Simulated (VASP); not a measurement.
## SnS$_{2}$ (distorted CdCl2 (3R octahedral) bulk), PBE single-point calculation: VASP's output and the unnamed code's

POSCAR

```
Sn S
 1.0000000000000000
     1.8290000000000000    1.0932999999999999    5.9638999999999998
    -1.8647000000000000    1.0831000000000000    5.9766000000000004
    -0.0267000000000000   -2.1800000000000002    5.9709000000000003
 Sn  S
   1   2
Cartesian
  1.7739174399999997 -0.9880503400000002 11.7826338000000010
 -0.1503650499999999  0.2519084599999999  4.4472193100000004
 -0.0623954100000001  0.0111160899999999 13.3088197400000006
```

VASP ran with the recommended PBE PAW datasets (26 valence electrons in the cell).

From OUTCAR

```
k-points           NKPTS =    112   k-points in BZ     NKDIM =    112   number of bands    NBANDS=     20

   NELECT =      26.0000    total number of electrons

   dimension x,y,z NGX =    48 NGY =   48 NGZ =   48
   dimension x,y,z NGXF=    96 NGYF=   96 NGZF=   96

  energy-cutoff  :      520.00
  volume of cell :       72.07
      direct lattice vectors                 reciprocal lattice vectors
     1.829000000  1.093300000  5.963900000     0.270506069  0.152268204  0.056803362
    -1.864700000  1.083100000  5.976600000    -0.270966954  0.153734090  0.054917265
    -0.026700000 -2.180000000  5.970900000     0.001036687 -0.305970541  0.055772480

 k-points in reciprocal lattice and weights: KPOINTS created by Atomic Simulation Env
   0.00000000  0.00000000  0.00000000       0.005
   0.16666667  0.00000000 -0.00000000       0.009
   0.33333333 -0.00000000 -0.00000000       0.009
   0.50000000  0.00000000 -0.00000000       0.005
  -0.00000000  0.16666667 -0.00000000       0.009
   0.16666667  0.16666667 -0.00000000       0.009
   0.33333333  0.16666667 -0.00000000       0.009
   0.50000000  0.16666667 -0.00000000       0.009
   ...

 E-fermi :   4.5985

 k-point     1 :       0.0000    0.0000    0.0000
  band No.  band energies     occupation
      1     -16.9463      2.00000
      2     -16.9236      2.00000
      3     -16.9035      2.00000
      4     -16.8733      2.00000
      5     -16.8621      2.00000
      6      -9.5564      2.00000
      7      -7.4867      2.00000
      8      -1.2756      2.00000
      9       2.7564      2.00000
     10       3.3660      2.00000
     11       3.7690      2.00000
     12       3.8080      2.00000
     13       4.1436      2.00000
     14       5.6284      0.00000
     15       7.3533      0.00000
     16       8.6351      0.00000
     17       9.7268      0.00000
     18      12.7604      0.00000
     19      13.0104      0.00000
     20      13.3397      0.00000

 k-point     2 :       0.1667    0.0000   -0.0000
  band No.  band energies     occupation
      1     -16.9427      2.00000
      2     -16.9345      2.00000
      3     -16.8961      2.00000
      4     -16.8798      2.00000
      5     -16.8539      2.00000
      6      -9.2668      2.00000
      7      -7.3133      2.00000
      8      -1.2912      2.00000
      9       1.4457      2.00000
     10       2.4479      2.00000
     11       2.8200      2.00000
     12       3.7814      2.00000
     13       4.0017      2.00000
     14       6.6114      0.00000
     15       8.0359      0.00000
     16       9.4091      0.00000
     17       9.9950      0.00000
     18      11.9865      0.00000
     19      13.3508      0.00000
     20      13.8282      0.00000

 k-point     3 :       0.3333   -0.0000   -0.0000
  band No.  band energies     occupation
      1     -16.9786      2.00000
      2     -16.9243      2.00000
      3     -16.8970      2.00000
      4     -16.8741      2.00000
      5     -16.8288      2.00000
      6      -8.4869      2.00000
      7      -7.0120      2.00000
      8      -2.0897      2.00000
      9       0.3030      2.00000
     10       1.3803      2.00000
     11       2.0679      2.00000
     12       3.4137      2.00000
     13       3.6444      2.00000
     14       6.1620      0.00000
     15       8.4717      0.00000
     16      10.8690      0.00000
     17      11.0277      0.00000
     18      11.4490      0.00000
     19      13.0803      0.00000
     20      13.9842      0.00000

 k-point     4 :       0.5000    0.0000   -0.0000
  band No.  band energies     occupation
      1     -16.9976      2.00000
      2     -16.9222      2.00000
      3     -16.9023      2.00000
      4     -16.8648      2.00000
      5     -16.8137      2.00000
      6      -7.8167      2.00000
      7      -7.0392      2.00000
      8      -2.8145      2.00000
      9      -0.1613      2.00000
     10       1.3388      2.00000
     11       2.0343      2.00000
     12       2.9077      2.00000
     13       3.4878      2.00000
     14       5.8257      0.00000
     15       8.2631      0.00000
     16      10.8809      0.00000
     17      11.1429      0.00000
     18      11.4985      0.00000
     19      13.6809      0.00000
     20      14.5400      0.00000

 ...

  Total        0.9117652     -0.1816812      1.5030110     -0.3111492      1.5155509     -0.7955344
  in kB       20.2685891     -4.0387820     33.4120161     -6.9168642     33.6907795    -17.6847738
  external PRESSURE =      16.5472744 kB  Pullay stress =       0.0000000 kB

 POSITION                                       TOTAL-FORCE (eV/Angst)
 -----------------------------------------------------------------------------------
      1.77392     -0.98805     11.78263        -0.597354      0.406376      1.439396
     -0.15037      0.25191      4.44722         0.629303     -0.756376     -1.042842
     -0.06240      0.01112     13.30882        -0.031949      0.350000     -0.396554
 -----------------------------------------------------------------------------------
    total drift:                               -0.000028      0.000011      0.000019

  FREE ENERGIE OF THE ION-ELECTRON SYSTEM (eV)
  ---------------------------------------------------
  free  energy   TOTEN  =       -13.0211659453 eV

  energy  without entropy=      -13.0211659453  energy(sigma->0) =      -13.02116595
```

The two codes use different PAW datasets and cutoffs. VASP's cell holds 26 valence electrons and the unnamed code's 26. The unnamed code's stress includes a Pulay correction; VASP's doesn't.

Problem. What does the unnamed code give for the same cell and level of theory?

Solution. gap between bands v and c on the k mesh 0.96 eV; least direct gap on the k mesh 1.22 eV; pressure 1.8 GPa; largest force 1.62 eV/Å.

The unnamed code printed

```
SCF 1 converged in 7 iterations: F = -7829.281588 eV  dr2 = 1.10e-8
  greatest PAW one-centre occupation: 0.993 electrons in one spin orbital (limit 2), on the Sn atom at site 0 (counted from 0), in its partial waves of l = 2
SCF converged after 7 iterations
Free energy (F): -7829.281588 eV
Harris-Foulkes:  -7829.281588 eV  (|F-HF|=1.06e-8)
Internal energy: -7829.281588 eV  (E = F + TS)
E sigma→0 (E₀):  -7829.281588 eV
Fermi energy:    6.371401 eV
--- Per-component energies (eV) ---
  E_band       = -137.491318
  E_kinetic    = 400.102146
  E_local      = -1673.376298  (includes V_loc(G=0)·N_el)
  E_nonlocal   = 26.914066
  E_hartree    = 875.965502
  E_xc         = -574.498195
  E_vxc        = -268.428771  (∫ρ·V_xc dr)
  E_paw        = -5343.036636  (= ΣΔE_a)
  E_vpaw       = -374.632066  (= ΣTr[D̂ρ^β])
  E_aug_tail   = 0.000003  (compensation charges beyond the density's cutoff)
  E_ewald      = -1541.352177
  E_smearing   = -0.000000  (= −TS)
  E_closure    = -0.000000  (closes the sum)
  Σ components = -7829.281588   (vs F -7829.281588, Δ=0.00e0)
--- Forces (eV/Å), atoms counted from 1 ---
  atom   1  Sn    -0.60693322     0.41296044     1.44044705
  atom   2  S      0.64144563    -0.76700567    -1.05117989
  atom   3  S     -0.03451116     0.35404281    -0.38925298
  max |Σ_I F_I| component: 1.42e-5 eV/Å
--- Stress (GPa, compression-positive) ---
        2.200121      -0.718317      -1.812878
       -0.718317      -0.293810       3.413189
       -1.812877       3.413189       3.444820
  P = ⅓ Tr σ = 1.7837 GPa (17.837 kbar)
--- Band table (eV; the first three rows and the last of 112) ---
  k-point 0: bands = ["-15.2292", "-15.2085", "-15.1826", "-15.1565", "-15.1490", "-7.8431", "-5.7710", "0.4636", "4.4739", "5.0905", "5.4850", "5.5272", "5.8752", "7.3346", "9.0665", "10.3446", "11.4314"]
  k-point 1: bands = ["-15.2410", "-15.2014", "-15.1739", "-15.1547", "-15.1531", "-7.5666", "-5.6331", "0.4733", "3.4732", "4.1096", "4.4764", "5.4670", "5.6600", "8.1105", "10.0886", "10.7397", "11.9074"]
  k-point 2: bands = ["-15.2708", "-15.1927", "-15.1680", "-15.1518", "-15.1374", "-6.8254", "-5.4329", "-0.0497", "2.0018", "3.4001", "3.6589", "5.0999", "5.3171", "7.7018", "10.5073", "12.0657", "12.6308"]
  k-point 111: bands = ["-15.2292", "-15.2084", "-15.1825", "-15.1565", "-15.1489", "-7.7179", "-6.0483", "1.2913", "4.1235", "4.4508", "5.1007", "5.5229", "5.6242", "8.3391", "9.2928", "10.4663", "11.4673"]
```

The PBE single point behind this (3 atoms in its input) needed 5.9 min of wall time on one MPI rank of Intel Xeon Platinum 8488C. The command was `mpirun -np 1 vasp_std`. The host was shared with other jobs.
